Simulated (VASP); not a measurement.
# GaSb (F-43m) in VASP: single point with PBE

Aim: the single point of GaSb with PBE.

Program: VASP 6.6.1. These are calculated values, not measurements. Logs are shortened: lines on timing, memory, paths and dates and some standing lists are left out, and cuts for length are marked.

**Experimental background.**

From a printed reference work, data compilation, for a bulk crystal of GaSb at 4.2 K: band gap 0.811 eV (direct).

How close the calculation comes is told below.

## 1. The cell of the first run

Symmetry: F-43m, No. 216, cubic system. The conventional cell has a = 6.214 Å, b = 6.214 Å, c = 6.214 Å, α = 90.00°, β = 90.00°, γ = 90.00°. Within 3.5 Å of Ga (site symmetry -43m) lie 4 Sb at 2.69 Å. Sb (site symmetry -43m) has 4 Ga at 2.69 Å within 3.5 Å.

## 2. Single point, PBE

INCAR reads:

```
PREC = Accurate ; ENCUT = 500
EDIFF = 1E-6 ; ISMEAR = 0
SIGMA = 0.1 ; LREAL = F
LASPH = T ; NELM = 120
ALGO = Normal ; ISIF = 2
LWAVE = F ; LCHARG = T
GGA = PE ; LELF = T
LVHAR = T ; NBANDS = 16
GGA_COMPAT = F
```

KPOINTS reads:

```
regular mesh
0
Gamma
  12 12 12
```

POSCAR reads:

```
GaSb
1.0
    0.0000000000      3.1071576541      3.1071576541
    3.1071576541      0.0000000000      3.1071576541
    3.1071576541      3.1071576541      0.0000000000
Ga Sb
1 1
Direct
    0.0000000000      0.0000000000      0.0000000000
    0.7500000000      0.7500000000      0.7500000000
```

Potentials or basis: VASP PAW PBE potentials, release 64 (Ga_d, Sb).

On the command line:

```sh
cat potpaw_PBE.64/Ga_d/POTCAR potpaw_PBE.64/Sb/POTCAR > POTCAR
mpirun -np 1 vasp_std > vasp.out
```

OUTCAR:

```text
PREC = Accurate
   ENCUT = 500
   EDIFF = 1E-6
   ISMEAR = 0
   LREAL = F
   LASPH = T
   NELM = 120
   ISIF = 2
   GGA = PE

 ion  position               nearest neighbor table
   1  0.000  0.000  0.000-   2 2.69   2 2.69   2 2.69   2 2.69
   2  0.750  0.750  0.750-   1 2.69   1 2.69   1 2.69   1 2.69

  LATTYP: Found a face centered cubic cell.
 ALAT       =     6.2143153082

  Lattice vectors:

 A1 = (   0.0000000000,   3.1071576541,   3.1071576541)
 A2 = (   3.1071576541,   0.0000000000,   3.1071576541)
 A3 = (   3.1071576541,   3.1071576541,   0.0000000000)

Analysis of symmetry for initial positions (statically):
=====================================================================
 Subroutine PRICEL returns:
 Original cell was already a primitive cell.

 Routine SETGRP: Setting up the symmetry group for a
 face centered cubic supercell.

 Subroutine GETGRP returns: Found 24 space group operations
 (whereof 24 operations were pure point group operations)
 out of a pool of 48 trial point group operations.

The static configuration has the point symmetry T_d .

Analysis of symmetry for dynamics (positions and initial velocities):
=====================================================================
 Subroutine PRICEL returns:
 Original cell was already a primitive cell.

 Routine SETGRP: Setting up the symmetry group for a
 face centered cubic supercell.

 Subroutine GETGRP returns: Found 24 space group operations
 (whereof 24 operations were pure point group operations)
 out of a pool of 48 trial point group operations.

The dynamic configuration has the point symmetry T_d .

 Subroutine INISYM returns: Found 24 space group operations
 (whereof 24 operations are pure point group operations),
 and found     1 'primitive' translations

----------------------------------------------------------------------------------------

                                     Primitive cell

  volume of cell :      59.9957

  direct lattice vectors                    reciprocal lattice vectors
     0.000000000  3.107157654  3.107157654    -0.160918774  0.160918774  0.160918774
     3.107157654  0.000000000  3.107157654     0.160918774 -0.160918774  0.160918774
     3.107157654  3.107157654  0.000000000     0.160918774  0.160918774 -0.160918774

  length of vectors
     4.394184495  4.394184495  4.394184495     0.278719492  0.278719492  0.278719492

  position of ions in fractional coordinates (direct lattice)
     0.000000000  0.000000000  0.000000000
     0.750000000  0.750000000  0.750000000

  ion indices of the primitive-cell ions
   primitive index   ion index
                 1           1
                 2           2

----------------------------------------------------------------------------------------

 KPOINTS: regular mesh

Automatic generation of k-mesh.
 Grid dimensions read from file:
 generate k-points for:   12   12   12

 Generating k-lattice:

  Cartesian coordinates                     Fractional coordinates (reciprocal lattice)
    -0.013409898  0.013409898  0.013409898     0.083333333  0.000000000  0.000000000
     0.013409898 -0.013409898  0.013409898     0.000000000  0.083333333  0.000000000
     0.013409898  0.013409898 -0.013409898     0.000000000  0.000000000  0.083333333

  Length of vectors
     0.023226624  0.023226624  0.023226624

  Shift w.r.t. Gamma in fractional coordinates (k-lattice)
     0.000000000  0.000000000  0.000000000

 Subroutine IBZKPT returns following result:
 ===========================================

 Found     72 irreducible k-points:

 Following reciprocal coordinates:
            Coordinates               Weight
  0.000000  0.000000  0.000000      1.000000
  0.083333  0.000000  0.000000      8.000000
  0.166667  0.000000  0.000000      8.000000
  0.250000  0.000000  0.000000      8.000000
  0.333333  0.000000  0.000000      8.000000
  0.416667  0.000000  0.000000      8.000000
[... 16 lines left out ...]
  0.500000  0.166667  0.000000     24.000000
 -0.416667  0.166667  0.000000     24.000000
 [... further k-points ...]
   k-points           NKPTS =     72   k-points in BZ     NKDIM =     72   number of bands    NBANDS=     16
   number of dos      NEDOS =    301   number of ions     NIONS =      2
   total plane-waves  NPLWV =  32768
   dimension x,y,z NGX =    32 NGY =   32 NGZ =   32
   dimension x,y,z NGXF=    64 NGYF=   64 NGZF=   64
   ions per type =               1   1
   NGX,Y,Z   is equivalent  to a cutoff of  12.11, 12.11, 12.11 a.u.
   NGXF,Y,Z  is equivalent  to a cutoff of  24.21, 24.21, 24.21 a.u.
 SYSTEM =  unknown system
   PREC   = accura    normal or accurate (medium, high low for compatibility)
   ISTART =      0    job   : 0-new  1-cont  2-samecut
   ICHARG =      2    charge: 1-file 2-atom 10-const
   ISPIN  =      1    spin polarized calculation?
   LNONCOLLINEAR =      F non collinear calculations
   LSORBIT =      F    spin-orbit coupling
   LASPH  =      T    aspherical Exc in radial PAW
   ENCUT  =  500.0 eV  36.75 Ry    6.06 a.u.   8.01  8.01  8.01*2*pi/ulx,y,z
   NELM   =    120;   NELMIN=  2; NELMDL= -5     # of ELM steps
   EDIFF  = 0.1E-05   stopping-criterion for ELM
   LREAL  =      F    real-space projection
   EDIFFG = 0.1E-04   stopping-criterion for IOM
   NSW    =      0    number of steps for IOM
   IBRION =     -1    ionic relax: 0-MD 1-quasi-New 2-CG
   NFREE  =      0    steps in history (QN), initial steepest desc. (CG)
   ISIF   =      2    stress and relaxation
   ISYM   =      2    0-nonsym 1-usesym 2-fastsym
   POTIM  = 0.5000    time-step for ionic-motion
   TEBEG  =    0.0;   TEEND  =   0.0 temperature during run
   PSTRESS=    0.0 pullay stress
   NELECT =      18.0000    total number of electrons
   NUPDOWN=      -1.0000    fix difference up-down
   EMIN   =  10.00;   EMAX   =-10.00  energy-range for DOS
   EFERMI =   0.00;   METHOD = LEGACY
   ISMEAR =     0;   SIGMA  =   0.10  broadening in eV -4-tet -1-fermi 0-gaus
   EFERMI_NEDOS =   21; number of points for ismear=-14 and -15
   IALGO  =     38    algorithm
   IMIX   =      4    mixing-type and parameters
     AMIX     =   0.40;   BMIX     =  1.00
     AMIX_MAG =   1.60;   BMIX_MAG =  1.00
  volume/ion in A,a.u.               =      30.00       202.44
  Fermi-wavevector in a.u.,A,eV,Ry     =   1.095954  2.071053 16.342168  1.201115
  Thomas-Fermi vector in A             =   2.232287
   LORBIT       =      0    0 simple, 1 ext, 2 COOP (PROOUT), +10 PAW based schemes
   GGA     = PE    functional components
   LHFCALC =     F    Hartree Fock is set to
   AEXX    =    0.0000 exact exchange contribution
   IVDW    =     0    specifies the selected vdW correction
   LEPSILON=     F    determine dielectric tensor
   LRPA    =     F    only Hartree local field effects (RPA)
 non-spin polarized calculation
 Gauss-broadening in eV      SIGMA  =   0.10
  energy-cutoff  :      500.00
  volume of cell :       60.00
 maximum number of plane-waves:      1546
   NGX = 17   NGY = 17   NGZ = 17

 number of electron      18.0000015 magnetization

 Free energy of the ion-electron system (eV)
  ---------------------------------------------------
  ext. energy  EPLUGINS =         0.00000000
  ---------------------------------------------------
  free energy    TOTEN  =        -7.37301654 eV

  energy without entropy =       -7.37287968  energy(sigma->0) =       -7.37294811

 E-fermi :   4.4515     XC(G=0):  -8.8864

 val. band max:        4.4019430524   @ k =   0.0000   0.0000   0.0000
 cond. band min:       4.7121628321   @ k =   0.5000   0.0000   0.0000
 fundamental gap:      0.3102197797
 Fermi energy:         4.4514567803

 k-point     1 :       0.0000    0.0000    0.0000
  band No.  band energies     occupation
      1     -10.5454      2.00000
      2     -10.5454      2.00000
      3     -10.5454      2.00000
      4     -10.5025      2.00000
      5     -10.5025      2.00000
      6      -6.7583      2.00000
[... 8 lines left out ...]
     15      12.9052      0.00000
     16      12.9052      0.00000

 k-point     2 :       0.0833    0.0000    0.0000
  band No.  band energies     occupation
      1     -10.5469      2.00000
      2     -10.5447      2.00000
      3     -10.5447      2.00000
      4     -10.5025      2.00000
      5     -10.5025      2.00000
      6      -6.6909      2.00000
[... 8 lines left out ...]
     15      12.4295      0.00000
     16      12.4295      0.00000

 k-point     3 :       0.1667    0.0000    0.0000
  band No.  band energies     occupation
      1     -10.5511      2.00000
      2     -10.5428      2.00000
      3     -10.5428      2.00000
      4     -10.5027      2.00000
      5     -10.5027      2.00000
      6      -6.4929      2.00000
[... 8 lines left out ...]
     15      11.9759      0.00000
     16      11.9759      0.00000

 k-point     4 :       0.2500    0.0000    0.0000
  band No.  band energies     occupation
      1     -10.5568      2.00000
      2     -10.5404      2.00000
      3     -10.5404      2.00000
      4     -10.5028      2.00000
      5     -10.5027      2.00000
      6      -6.1801      2.00000
[... 8 lines left out ...]
     15      11.9475      0.00000
     16      11.9475      0.00000

 k-point     5 :       0.3333    0.0000    0.0000
  band No.  band energies     occupation
      1     -10.5624      2.00000
      2     -10.5383      2.00000
      3     -10.5383      2.00000
      4     -10.5026      2.00000
      5     -10.5026      2.00000
      6      -5.7913      2.00000
[... 8 lines left out ...]
     15      12.4364      0.00000
     16      12.4364      0.00000

 k-point     6 :       0.4167    0.0000    0.0000
  band No.  band energies     occupation
      1     -10.5665      2.00000
      2     -10.5368      2.00000
      3     -10.5368      2.00000
      4     -10.5023      2.00000
      5     -10.5023      2.00000
      6      -5.4200      2.00000
[... 8 lines left out ...]
     15      13.3323      0.00000
     16      13.3323      0.00000
[... 267 lines left out ...]
 k-point    21 :       0.3333    0.1667    0.0000
  band No.  band energies     occupation
      1     -10.5650      2.00000
      2     -10.5363      2.00000
      3     -10.5355      2.00000
      4     -10.5057      2.00000
      5     -10.5010      2.00000
      6      -5.8287      2.00000
[... 8 lines left out ...]
     15      13.0072      0.00000
     16      13.4710      0.00000

 k-point    22 :       0.4167    0.1667    0.0000
  band No.  band energies     occupation
      1     -10.5687      2.00000
      2     -10.5351      2.00000
      3     -10.5338      2.00000
      4     -10.5055      2.00000
      5     -10.5011      2.00000
      6      -5.4404      2.00000
[... 8 lines left out ...]
     15      13.3401      0.00000
     16      14.1316      0.00000

 k-point    23 :       0.5000    0.1667    0.0000
  band No.  band energies     occupation
      1     -10.5707      2.00000
      2     -10.5344      2.00000
      3     -10.5332      2.00000
      4     -10.5047      2.00000
      5     -10.5016      2.00000
      6      -5.1232      2.00000
[... 8 lines left out ...]
     15      13.9584      0.00000
     16      14.1833      0.00000

 k-point    24 :      -0.4167    0.1667    0.0000
  band No.  band energies     occupation
      1     -10.5705      2.00000
      2     -10.5344      2.00000
      3     -10.5336      2.00000
      4     -10.5037      2.00000
      5     -10.5024      2.00000
      6      -5.0718      2.00000
[... 8 lines left out ...]
     15      12.9853      0.00000
     16      13.4298      0.00000

 [... further k-points ...]
[... 5 lines left out ...]
  --------------------------------------------------------------------------------------
  -------------------------------------------------------------------------------------
  Total        0.0210174      0.0210174      0.0210174      0.0000000      0.0000000      0.0000000
  in kB        0.5612667      0.5612667      0.5612667      0.0000000      0.0000000      0.0000000
  external PRESSURE =       0.5612667 kB  Pullay stress =       0.0000000 kB

 VOLUME and BASIS-vectors are now :
 -----------------------------------------------------------------------------
  energy-cutoff  :      500.00
  volume of cell :       60.00
      direct lattice vectors                 reciprocal lattice vectors
     0.000000000  3.107157654  3.107157654    -0.160918774  0.160918774  0.160918774
     3.107157654  0.000000000  3.107157654     0.160918774 -0.160918774  0.160918774
     3.107157654  3.107157654  0.000000000     0.160918774  0.160918774 -0.160918774

 POSITION                                       TOTAL-FORCE (eV/Angst)
 -----------------------------------------------------------------------------------
      0.00000      0.00000      0.00000        -0.000000     -0.000000     -0.000000
      4.66074      4.66074      4.66074         0.000000      0.000000      0.000000
 -----------------------------------------------------------------------------------
    total drift:                               -0.000001     -0.000001     -0.000001

  FREE ENERGIE OF THE ION-ELECTRON SYSTEM (eV)
  ---------------------------------------------------
  free  energy   TOTEN  =        -7.3730165447 eV

  energy  without entropy=       -7.3728796760  energy(sigma->0) =       -7.37294811
```

Wall time 64 s (1 thread of Intel Xeon 8481C, shared host); peak memory 0.22 GiB.

Results:

```
Free energy            : -7.3730 eV
Pressure               : 0.1 GPa
Band gap on the k mesh : zero (filled and empty bands touch)
```

Caveat: semilocal functionals underestimate gaps, and a narrow one can read as zero; spin-orbit coupling is left out, which moves the levels of the heavy elements.

## 3. Against experiment

Step 2. Measured gap of GaSb: 0.811 eV (direct; 4.2 K; a printed reference work, data compilation). This calculation gives 0.00 eV (-0.81 eV). Spin-orbit coupling on Ga, Sb is left out. The value is that of PBE on a finite k mesh, which can miss the band edges, without temperature or zero-point motion. Semilocal functionals fall short of measured gaps as a rule.

The gap in the log of VASP goes by the Fermi energy; the results here count the filled bands.